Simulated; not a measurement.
**Si(111) with F: bands and core levels**

What would XPS and angle-resolved spectra of Si(111) with F look like?

Program: an electronic-structure code. Level of theory: DFT, PBE, plane-wave PAW, scalar-relativistic; PAW set soft_1. Results are calculated unless marked as measured.

## (1) Set-up

The cell holds 32 atoms: 4 F, 24 Si and 4 H. Cell: a = 7.679 Å, b = 7.679 Å, c = 24.144 Å, α = 90.0°, β = 90.0°, γ = 60.0°. It derives from Si. How the cell was made: terminated face; group: F; share of top atoms: 1; rest: H; oxygen in back bonds: 0; lower face: H. Regions: ad, 4 atoms (4 F); L1, 4 atoms (4 Si); L2, 4 atoms (4 Si); L3, 4 atoms (4 Si); mid, 4 atoms (4 Si); rest, 12 atoms (8 Si and 4 H). Vacuum lies along c.

## (2) Relaxing the atoms

Levels and vacuum steps follow bond lengths, so the atoms are relaxed first. 12 atoms are held to stand for the bulk. A dipole correction cancels the field between unlike faces.

Contents of input.yaml:

```yaml
crystal:
  lattice:
    - [7.6791796437, 0.0, 0.0]
    - [3.8395898218, 6.6503646517, 0.0]
    - [0.0, 0.0, 24.1437769138]
  atoms:
    - { symbol: F, position: [0.0, 0.0, 0.710070217] }
    - { symbol: F, position: [0.5, 0.0, 0.710070217] }
    - { symbol: F, position: [0.0, 0.5, 0.710070217] }
    - { symbol: F, position: [0.5, 0.5, 0.710070217] }
    - { symbol: Si, position: [0.0, 0.0, 0.642557996] }
    - { symbol: Si, position: [0.5, 0.0, 0.642557996] }
    - { symbol: Si, position: [0.0, 0.5, 0.642557996] }
    - { symbol: Si, position: [0.5, 0.5, 0.642557996] }
    - { symbol: Si, position: [0.833333333, 0.333333333, 0.610096091] }
    - { symbol: Si, position: [0.333333333, 0.333333333, 0.610096091] }
    - { symbol: Si, position: [0.833333333, 0.833333333, 0.610096091] }
    - { symbol: Si, position: [0.333333333, 0.833333333, 0.610096091] }
    - { symbol: Si, position: [0.833333333, 0.333333333, 0.512710377] }
    - { symbol: Si, position: [0.333333333, 0.333333333, 0.512710377] }
    - { symbol: Si, position: [0.833333333, 0.833333333, 0.512710377] }
    - { symbol: Si, position: [0.333333333, 0.833333333, 0.512710377] }
    - { symbol: Si, position: [0.166666667, 0.166666667, 0.480248472] }
    - { symbol: Si, position: [0.666666667, 0.166666667, 0.480248472] }
    - { symbol: Si, position: [0.166666667, 0.666666667, 0.480248472] }
    - { symbol: Si, position: [0.666666667, 0.666666667, 0.480248472] }
    - { symbol: Si, position: [0.166666667, 0.166666667, 0.382862757] }
    - { symbol: Si, position: [0.666666667, 0.166666667, 0.382862757] }
    - { symbol: Si, position: [0.166666667, 0.666666667, 0.382862757] }
    - { symbol: Si, position: [0.666666667, 0.666666667, 0.382862757] }
    - { symbol: Si, position: [0.0, 0.0, 0.350400852] }
    - { symbol: Si, position: [0.5, 0.0, 0.350400852] }
    - { symbol: Si, position: [0.0, 0.5, 0.350400852] }
    - { symbol: Si, position: [0.5, 0.5, 0.350400852] }
    - { symbol: H, position: [0.0, 0.0, 0.289929783] }
    - { symbol: H, position: [0.5, 0.0, 0.289929783] }
    - { symbol: H, position: [0.0, 0.5, 0.289929783] }
    - { symbol: H, position: [0.5, 0.5, 0.289929783] }
kpoints:
  mp_grid: { grid: [3, 3, 1] }
scf:
  occupations: { method: fermi_dirac, width: 0.02 }
  n_extra_bands: 23
hamiltonian:
  xc: pbe
  pseudopotentials: { kind: paw, paw: { folder: soft_1 } }
output:
  forces: true
  write_potential: true
  volumetric_format: []
efield:
  axis: 3
  dipole_correction: true
relax:
  f_tol: 0.03
  max_steps: 70
  constraints: [{ sites: [20, 21, 22, 23, 24, 25, 26, 27, 28, 29, 30, 31] }]
```

Run with:

```console
> dft run input.yaml --threads 4 --pin off --max-ram 11264MiB --backend cpu --events-out ev --progress --plain --runs-dir out
```

Numbers of over 12 decimals in the logs are rounded to 6 here.

Log:

```text
scf.n_extra_bands = 23 over 64 filled bands (N_el = 128.0): the run solves 87 bands
Engine: dft, x86_64-unknown-linux-gnu
Pseudopotentials: kind: paw
Pseudopotential: F, paw, valence charge 7, recommended cutoff 420 eV (normal), soft_1/F.paw
Pseudopotential: Si, paw, valence charge 4, recommended cutoff 420 eV (normal), soft_1/Si.paw
Pseudopotential: H, paw, valence charge 1, recommended cutoff 420 eV (normal), soft_1/H.paw
Functional definition: PBE
  parameter kappa = 0.804
  parameter beta = 0.066725
  exchange = pbe_x(kappa = kappa, mu = beta*pi^2/3)
  correlation = pbe_c(beta = beta)
Crystal: 32 atoms, lattice volume = 1233.007 Å³
Basis set: ecut = 420 eV, 24051 PW (Γ), exchange–correlation on 108×108×324 points (8 copies of the dense FFT grid, shifted against one another)
Bands: 87, of which v1, the nominal top of the filled ones, is band 64 counted from 1 (63 counted from 0)
Symmetry: 24 space group operations
Space group: P3m1 (ITA 156), of the structure as read, at distance tolerance 1.1e-4 Å
k-points: 3 of 9 (time reversal used)
Non-local potential: F, projectors of the file, l = 0: 2, l = 1: 2, l = 2: 1
Non-local potential: Si, projectors of the file, l = 0: 2, l = 1: 2, l = 2: 1
Non-local potential: H, projectors of the file, l = 0: 2, l = 1: 1
PAW form: soft (Blöchl's): semilocal exchange-correlation on the pseudo side does not see the compensation charge
PAW one-centre angular grid: F, 110 points (default); XC on 64 Gauss nodes
PAW one-centre angular grid: Si, 110 points (default); XC on 64 Gauss nodes
PAW one-centre angular grid: H, 110 points (default); XC on 64 Gauss nodes
Initial density: superposition of atomic densities (neutral atoms: chi_scale 0, normalization atom)
Initial wavefunctions: pseudopotential atomic-orbital guess
Functional: x = pbe(κ = 0.804, μ = 0.219515), c = pbe(β = 0.066725)
SCF iter   1: F=—  HF=-18564.255647 eV  |F-HF|=—  |Δ(HF+E_count)|=         —  Δρ=4.38e-2  dr2=2.06e1  ethr=3.10e-3  p=0.000 e·Å  D=2.18e-8 V/Å  ΔV_dip=-0.00 eV  dr2_dipole=2.01e-1  V_vac-E_F(+/−)=6.25/6.25 eV  ⟨swp⟩=11.3  Hψ=1769  notcnv=0
efield: sawtooth ramp at fractional position 0.9500 (placed from the atoms, in the widest stretch of the axis that holds none; the zero of the levels goes with the place), width 0.1000; the density the first Hamiltonian is built on has a dipole p = 0.000 e·Å; the dipole correction subtracts the counter field D = 2.18e-8 V/Å, which shifts the + side's vacuum level by -0.00 eV against the − side's; the planar-averaged density in the ramp window peaks in size at 1.5e-6 e/Å³
preconditioner: auto → Resta (q_TF=auto, 1.870 Å⁻¹)  ε∞=2.9  [insulator: Δε(μ)=1.303 eV  Ē_g=8.499 eV  σ=0.020 eV  W_gap=1.00  n_scr=134 (ndim 8)  ℏωp=11.6 eV  f_vac=0.485  D(μ)=0.00/eV (n_scr^D=0)  ε∞_Penn≈2.9  vacuum switching on, ρ_ref=5.2e-3 e/Å³]
SCF iter   2: F=—  HF=-18559.711300 eV  |F-HF|=—  |Δ(HF+E_count)|=    4.54e0  Δρ=2.22e-2  dr2=4.71e0  ethr=3.10e-3  p=-0.368 e·Å  D=-5.40e-2 V/Å  ΔV_dip=1.30 eV  dr2_dipole=7.08e-3  V_vac-E_F(+/−)=6.75/5.45 eV  ⟨swp⟩=2.7  Hψ=531  notcnv=0  defer=49
SCF iter   3: F=—  HF=-18558.843588 eV  |F-HF|=—  |Δ(HF+E_count)|=   8.68e-1  Δρ=9.66e-3  dr2=1.25e0  ethr=3.10e-3  p=-0.333 e·Å  D=-4.89e-2 V/Å  ΔV_dip=1.18 eV  dr2_dipole=1.44e-1  V_vac-E_F(+/−)=6.08/4.90 eV  ⟨swp⟩=3.0  Hψ=537  notcnv=0  defer=43
SCF iter   4: F=—  HF=-18558.637812 eV  |F-HF|=—  |Δ(HF+E_count)|=   2.06e-1  Δρ=1.50e-3  dr2=2.17e-1  ethr=9.73e-4  p=-0.699 e·Å  D=-1.03e-1 V/Å  ΔV_dip=2.48 eV  dr2_dipole=9.24e-2  V_vac-E_F(+/−)=6.44/3.97 eV  ⟨swp⟩=3.3  Hψ=482  notcnv=0  defer=40
SCF iter   5: F=—  HF=-18558.614966 eV  |F-HF|=—  |Δ(HF+E_count)|=   2.28e-2  Δρ=1.00e-3  dr2=1.49e-2  ethr=1.70e-4  p=-0.573 e·Å  D=-8.40e-2 V/Å  ΔV_dip=2.03 eV  dr2_dipole=1.58e-3  V_vac-E_F(+/−)=6.23/4.20 eV  ⟨swp⟩=3.3  Hψ=350  notcnv=0  defer=40
SCF iter   6: F=—  HF=-18558.624621 eV  |F-HF|=—  |Δ(HF+E_count)|=   9.66e-3  Δρ=3.42e-4  dr2=3.33e-3  ethr=1.16e-5  p=-0.597 e·Å  D=-8.77e-2 V/Å  ΔV_dip=2.12 eV  dr2_dipole=5.86e-6  V_vac-E_F(+/−)=6.19/4.07 eV  ⟨swp⟩=3.0  Hψ=426  notcnv=0  defer=40
SCF iter   7: F=—  HF=-18558.625626 eV  |F-HF|=—  |Δ(HF+E_count)|=   1.01e-3  Δρ=1.13e-4  dr2=2.34e-4  ethr=2.60e-6  p=-0.599 e·Å  D=-8.79e-2 V/Å  ΔV_dip=2.12 eV  dr2_dipole=3.85e-5  V_vac-E_F(+/−)=6.19/4.07 eV  ⟨swp⟩=2.3  Hψ=440  notcnv=0  defer=40
SCF iter   8: F=—  HF=-18558.625707 eV  |F-HF|=—  |Δ(HF+E_count)|=   8.10e-5  Δρ=3.15e-5  dr2=2.93e-5  ethr=1.83e-7  p=-0.603 e·Å  D=-8.85e-2 V/Å  ΔV_dip=2.14 eV  dr2_dipole=7.46e-7  V_vac-E_F(+/−)=6.19/4.05 eV  ⟨swp⟩=2.3  Hψ=427  notcnv=0  defer=40
SCF iter   9: F=-18558.625714 eV  HF=-18558.625715 eV  |F-HF|=6.72e-7  |Δ(HF+E_count)|=   7.37e-6  Δρ=9.86e-6  dr2=1.94e-6  ethr=1.76e-8  p=-0.603 e·Å  D=-8.84e-2 V/Å  ΔV_dip=2.14 eV  dr2_dipole=1.60e-7  V_vac-E_F(+/−)=6.19/4.05 eV  ⟨swp⟩=13.0  Hψ=2618  notcnv=0
SCF 1 converged in 9 iterations: F = -18558.625714 eV  dr2 = 1.94e-6
  greatest PAW one-centre occupation: 0.932 electrons in one spin orbital (limit 2), on the F atom at site 3 (counted from 0), in its partial waves of l = 0
relax step   1: F+E_penalty+E_count = -18558.62571412 eV  Δ(F+E_penalty+E_count) = +0.000e0 eV  max|allowed force component| = 2.977e-1 eV/Å  Δτ_max = 0.0000 Å  (9 SCF iters, dr2 threshold 2.25e-5 eV, accepted)
Initial density: handed on by an earlier stage of this run
Initial wavefunctions: those handed on with the density
iter 1 solved again at ethr=1.18e-5 eV; its pass at ethr=3.10e-3 eV (dr2=1.51e-2 eV) is discarded
SCF iter   1: F=—  HF=-18558.645054 eV  |F-HF|=—  |Δ(HF+E_count)|=         —  Δρ=1.50e-3  dr2=1.85e-2  ethr=1.18e-5  p=-0.603 e·Å  D=-8.84e-2 V/Å  ΔV_dip=2.14 eV  dr2_dipole=3.09e-5  V_vac-E_F(+/−)=6.18/4.05 eV  ⟨swp⟩=2.7  Hψ=880  notcnv=0  defer=38
efield: sawtooth ramp at fractional position 0.9500 (handed on by an earlier solve), width 0.1000; the density the first Hamiltonian is built on has a dipole p = -0.603 e·Å; the dipole correction subtracts the counter field D = -8.84e-2 V/Å, which shifts the + side's vacuum level by +2.14 eV against the − side's; the planar-averaged density in the ramp window peaks in size at 3.4e-6 e/Å³
preconditioner: auto → Resta (q_TF=auto, 1.870 Å⁻¹)  ε∞=3.1  [insulator: Δε(μ)=0.992 eV  Ē_g=8.005 eV  σ=0.020 eV  W_gap=1.00  n_scr=134 (ndim 8)  ℏωp=11.6 eV  f_vac=0.507  D(μ)=0.00/eV (n_scr^D=0)  ε∞_Penn≈3.1  vacuum switching on, ρ_ref=4.6e-3 e/Å³]
[...]
SCF iter   3: F=—  HF=-18558.644803 eV  |F-HF|=—  |Δ(HF+E_count)|=   5.41e-4  Δρ=9.79e-6  dr2=9.07e-6  ethr=2.20e-8  p=-0.584 e·Å  D=-8.57e-2 V/Å  ΔV_dip=2.07 eV  dr2_dipole=5.38e-6  V_vac-E_F(+/−)=6.11/4.04 eV  ⟨swp⟩=2.0  Hψ=415  notcnv=0  defer=38
SCF iter   4: F=—  HF=-18558.644801 eV  |F-HF|=—  |Δ(HF+E_count)|=   1.41e-6  Δρ=5.69e-6  dr2=1.06e-6  ethr=7.08e-9  p=-0.583 e·Å  D=-8.55e-2 V/Å  ΔV_dip=2.06 eV  dr2_dipole=1.26e-7  V_vac-E_F(+/−)=6.11/4.05 eV  ⟨swp⟩=2.0  Hψ=276  notcnv=0  defer=38
SCF iter   5: F=—  HF=-18558.644801 eV  |F-HF|=—  |Δ(HF+E_count)|=   6.02e-8  Δρ=3.63e-6  dr2=1.20e-7  ethr=8.26e-10  p=-0.583 e·Å  D=-8.55e-2 V/Å  ΔV_dip=2.06 eV  dr2_dipole=3.31e-9  V_vac-E_F(+/−)=6.11/4.05 eV  ⟨swp⟩=2.0  Hψ=363  notcnv=0  defer=38
SCF iter   6: F=-18558.644801 eV  HF=-18558.644801 eV  |F-HF|=5.92e-9  |Δ(HF+E_count)|=   1.70e-8  Δρ=1.09e-6  dr2=1.50e-8  ethr=7.81e-11  p=-0.582 e·Å  D=-8.55e-2 V/Å  ΔV_dip=2.06 eV  dr2_dipole=1.24e-10  V_vac-E_F(+/−)=6.11/4.05 eV  ⟨swp⟩=10.3  Hψ=1917  notcnv=0
SCF 4 converged in 6 iterations: F = -18558.644801 eV  dr2 = 1.50e-8
relax step   4: F+E_penalty+E_count = -18558.64480141 eV  Δ(F+E_penalty+E_count) = -2.867e-4 eV  max|allowed force component| = 3.531e-4 eV/Å  Δτ_max = 0.0012 Å  (6 SCF iters, accepted)
NSCF: frozen V_eff on 3 k-points
the band table was solved once a step of the walk had ended and its energy, with any forces and stress, was formed, with the checks that follow a solve (1714 applications of the Hamiltonian). They found nothing against the state; the energy, forces and stress were not computed again (output.eigenvalues in the input reference)
WARN: The output density's exchange-correlation potential varies sharply where the density is thin. Do not read a vacuum level from v_tot or v_xc, or from such a field of the output density. On a cell that repeats whose density bears no net charge and no dipole along the vacuum's axis use v_es (v_loc + v_h of the components); under efield.dipole_correction with no amplitude use v_es + v_field, which holds any externa [...]
SCF converged after 6 iterations
Free energy (F): -18558.644801 eV
Harris-Foulkes:  -18558.644801 eV  (|F-HF|=5.92e-9)
Internal energy: -18558.644801 eV  (E = F + TS)
E sigma→0 (E₀):  -18558.644801 eV
Fermi energy:    -0.134705 eV
Dipole field:    D = -0.085491 V/Å  (p = -0.582540 e·Å, saw-weighted, corrected)
Work function:   Φ+ = 6.1094 eV   Φ− = 4.0453 eV
Levels:          The Fermi level and band energies are counted from a zero that moves with the ramp; work functions are not
--- Per-component energies (eV) ---
  E_band       = -892.812221
  E_kinetic    = 1823.359101
  E_local      = -36432.459639  (includes V_loc(G=0)·N_el)
  E_nonlocal   = 896.113795
  E_hartree    = 17363.067428
  E_xc         = -1695.556608
  E_vxc        = -1582.531295  (∫ρ·V_xc dr)
  E_paw        = -13100.594885  (= ΣΔE_a)
  E_vpaw       = -333.335462  (= ΣTr[D̂ρ^β])
  E_aug_tail   = -0.000286  (compensation charges beyond the density's cutoff)
  E_efield     = 0.024901  (sawtooth field / dipole correction)
  E_vefield    = 9.914920  (∫n·V_field dr)
  E_ewald      = 12587.401392
  E_smearing   = -0.000000  (= −TS)
  E_closure    = -0.000000  (closes the sum)
  Σ components = -18558.644801   (vs F -18558.644801, Δ=0.00e0)
--- Forces (eV/Å), atoms counted from 1 ---
  atom   1  F     -0.00000000    -0.00000000    -0.00035314
  atom   2  F     -0.00000000    -0.00000000    -0.00035314
  atom   3  F     -0.00000000     0.00000000    -0.00035314
  atom   4  F     -0.00000000    -0.00000000    -0.00035314
  atom   5  Si    -0.00000000    -0.00000000     0.00010298
  atom   6  Si    -0.00000000     0.00000000     0.00010298
  atom   7  Si    -0.00000000    -0.00000000     0.00010298
  atom   8  Si    -0.00000000     0.00000000     0.00010298
  atom   9  Si     0.00000000     0.00000000     0.00005056
  atom  10  Si     0.00000000     0.00000000     0.00005056
  atom  11  Si     0.00000000     0.00000000     0.00005056
  atom  12  Si     0.00000000     0.00000000     0.00005056
  atom  13  Si    -0.00000000    -0.00000000     0.00001239
  atom  14  Si    -0.00000000    -0.00000000     0.00001239
  atom  15  Si    -0.00000000    -0.00000000     0.00001239
  atom  16  Si    -0.00000000     0.00000000     0.00001239
  atom  17  Si     0.00000000     0.00000000     0.00006150
  atom  18  Si     0.00000000     0.00000000     0.00006150
  atom  19  Si     0.00000000     0.00000000     0.00006150
  atom  20  Si     0.00000000     0.00000000     0.00006150
  atom  21  Si    -0.00000000    -0.00000000    -0.07836665
  atom  22  Si    -0.00000000    -0.00000000    -0.07836665
  atom  23  Si    -0.00000000    -0.00000000    -0.07836665
  atom  24  Si    -0.00000000    -0.00000000    -0.07836665
  atom  25  Si     0.00000000     0.00000000     0.84918662
  atom  26  Si     0.00000000     0.00000000     0.84918662
  atom  27  Si     0.00000000     0.00000000     0.84918662
  atom  28  Si     0.00000000     0.00000000     0.84918662
  atom  29  H     -0.00000000     0.00000000    -0.77075784
  atom  30  H     -0.00000000     0.00000000    -0.77075784
  atom  31  H     -0.00000000     0.00000000    -0.77075784
  atom  32  H     -0.00000000     0.00000000    -0.77075784
  max |Σ_I F_I| component: 2.54e-4 eV/Å
--- Band table (eV) ---
  k-point 0: bands = [... 60 lower, -1.0901, -1.0901, -0.6272, -0.6272, 0.3660, 0.3660, 0.3660, 0.9560, ... 19 higher]
  k-point 1: bands = [... 60 lower, -2.0714, -1.6296, -1.5702, -1.0184, 0.4977, 1.1217, 1.2449, 1.2494, ... 19 higher]
  k-point 2: bands = [... 60 lower, -2.4063, -1.9828, -1.9828, -1.9828, 1.3757, 1.6346, 1.6346, 1.6346, ... 19 higher]
--- Relaxed structure (4 steps of the walk, 4 accepted, 0 SCFs on fresh bases) ---
  F+E_penalty+E_count = -18558.64480141 eV   max|allowed force component| = 3.531e-4 eV/Å
  atoms:
    - { symbol: F, position: [1.2290901745519297e-19, 0, 0.710598] }
    - { symbol: F, position: [0.500000, 0.0, 0.710598] }
    - { symbol: F, position: [-2.7755575615628914e-17, 0.500000, 0.710598] }
    - { symbol: F, position: [0.500000, 0.500000, 0.710598] }
    - { symbol: Si, position: [2.0930392759839878e-19, 0, 0.643457] }
    - { symbol: Si, position: [0.500000, 0.0, 0.643457] }
    - { symbol: Si, position: [-2.7755575615628914e-17, 0.500000, 0.643457] }
    - { symbol: Si, position: [0.500000, 0.500000, 0.643457] }
    - { symbol: Si, position: [0.833333, 0.333333, 0.611685] }
    - { symbol: Si, position: [0.333333, 0.333333, 0.611685] }
    - { symbol: Si, position: [0.833333, 0.833333, 0.611685] }
    - { symbol: Si, position: [0.333333, 0.833333, 0.611685] }
    - { symbol: Si, position: [0.833333, 0.333333, 0.513665] }
    - { symbol: Si, position: [0.333333, 0.333333, 0.513665] }
    - { symbol: Si, position: [0.833333, 0.833333, 0.513665] }
    - { symbol: Si, position: [0.333333, 0.833333, 0.513665] }
    - { symbol: Si, position: [0.166667, 0.166667, 0.480613] }
    - { symbol: Si, position: [0.666667, 0.166667, 0.480613] }
    - { symbol: Si, position: [0.166667, 0.666667, 0.480613] }
    - { symbol: Si, position: [0.666667, 0.666667, 0.480613] }
    - { symbol: Si, position: [0.166667, 0.166667, 0.382862757] }
    - { symbol: Si, position: [0.666667, 0.166667, 0.382862757] }
    - { symbol: Si, position: [0.166667, 0.666667, 0.382862757] }
    - { symbol: Si, position: [0.666667, 0.666667, 0.382862757] }
    - { symbol: Si, position: [0.0, 0.0, 0.350400852] }
    - { symbol: Si, position: [0.500000, 0.0, 0.350400852] }
    - { symbol: Si, position: [-2.7755575615628914e-17, 0.500000, 0.350400852] }
    - { symbol: Si, position: [0.500000, 0.500000, 0.350400852] }
    - { symbol: H, position: [0.0, 0.0, 0.289929783] }
    - { symbol: H, position: [0.500000, 0.0, 0.289929783] }
    - { symbol: H, position: [-2.7755575615628914e-17, 0.500000, 0.289929783] }
    - { symbol: H, position: [0.500000, 0.500000, 0.289929783] }
```

The job ended after 3 min (4 threads of Intel Xeon at 2.50GHz (Skylake/Cascade Lake), shared host; peak memory 1.8 GiB).

Relaxation path:

```
step  energy less that of the first step (eV)  largest force component (eV/Å)
   1                                   0.0000                          0.2977
   2                                  -0.0168                          0.1760
   3                                  -0.0188                          0.0677
   4                                  -0.0191                          0.0004
```

Forces are held to the 24 operations that the run works with; a distortion that breaks them can't arise in this run.

The atoms that moved most (Å):

```csv
atom,dx,dy,dz,length
Si12,0.000,0.000,0.038,0.038
Si11,0.000,0.000,0.038,0.038
Si10,0.000,0.000,0.038,0.038
Si9,0.000,0.000,0.038,0.038
Si16,0.000,0.000,0.023,0.023
Si15,0.000,0.000,0.023,0.023
Si14,0.000,0.000,0.023,0.023
Si13,0.000,0.000,0.023,0.023
```

Final coordinates:

```cif
data_structure
_symmetry_space_group_name_H-M 'P 1'
_symmetry_Int_Tables_number 1
_cell_length_a 7.6792
_cell_length_b 7.6792
_cell_length_c 24.1438
_cell_angle_alpha 90.000
_cell_angle_beta 90.000
_cell_angle_gamma 60.000
_cell_volume 1233.01
loop_
_atom_site_label
_atom_site_type_symbol
_atom_site_fract_x
_atom_site_fract_y
_atom_site_fract_z
_atom_site_occupancy
F1 F 0.00000 0.00000 0.71060 1
F2 F 0.50000 0.00000 0.71060 1
F3 F 0.00000 0.50000 0.71060 1
F4 F 0.50000 0.50000 0.71060 1
Si5 Si 0.00000 0.00000 0.64346 1
Si6 Si 0.50000 0.00000 0.64346 1
Si7 Si 0.00000 0.50000 0.64346 1
Si8 Si 0.50000 0.50000 0.64346 1
Si9 Si 0.83333 0.33333 0.61169 1
Si10 Si 0.33333 0.33333 0.61169 1
Si11 Si 0.83333 0.83333 0.61169 1
Si12 Si 0.33333 0.83333 0.61169 1
Si13 Si 0.83333 0.33333 0.51366 1
Si14 Si 0.33333 0.33333 0.51366 1
Si15 Si 0.83333 0.83333 0.51366 1
Si16 Si 0.33333 0.83333 0.51366 1
Si17 Si 0.16667 0.16667 0.48061 1
Si18 Si 0.66667 0.16667 0.48061 1
Si19 Si 0.16667 0.66667 0.48061 1
Si20 Si 0.66667 0.66667 0.48061 1
Si21 Si 0.16667 0.16667 0.38286 1
Si22 Si 0.66667 0.16667 0.38286 1
Si23 Si 0.16667 0.66667 0.38286 1
Si24 Si 0.66667 0.66667 0.38286 1
Si25 Si 0.00000 0.00000 0.35040 1
Si26 Si 0.50000 0.00000 0.35040 1
Si27 Si 0.00000 0.50000 0.35040 1
Si28 Si 0.50000 0.50000 0.35040 1
H29 H 0.00000 0.00000 0.28993 1
H30 H 0.50000 0.00000 0.28993 1
H31 H 0.00000 0.50000 0.28993 1
H32 H 0.50000 0.50000 0.28993 1
```

Numbers from this step:

```yaml
free_energy: -18558.6448 eV
fermi_energy: -0.1347 eV
symmetry_operations: 24
gap_on_the_k_mesh: 0.9932 eV
ionisation_potential_upper_face: 6.602 eV
upper_vacuum_level_less_the_lowest_empty_level_kohn_sham_affinity: 5.609 eV
ionisation_potential_lower_face: 4.538 eV
```

The relaxation ends 0.6 meV an atom lower, with a largest force component of 3.5e-4 eV/Å on the free atoms.

[end of part 1 of 4]

[Logs are printed without paths, hosts, clocks, repeated set-up lines and the standing remarks that a program may print on its own settings, such as how far it seeks lower states.]

[Hosts, paths, dates, database ids (printed as entryN), source tags and the programs' standing remarks are cut or masked in the printed files.]

[Maps of the electrostatic potential energy from the program leave out the sawtooth potential of an applied field or a dipole correction, so their vacuum need not be flat; work functions include it.]
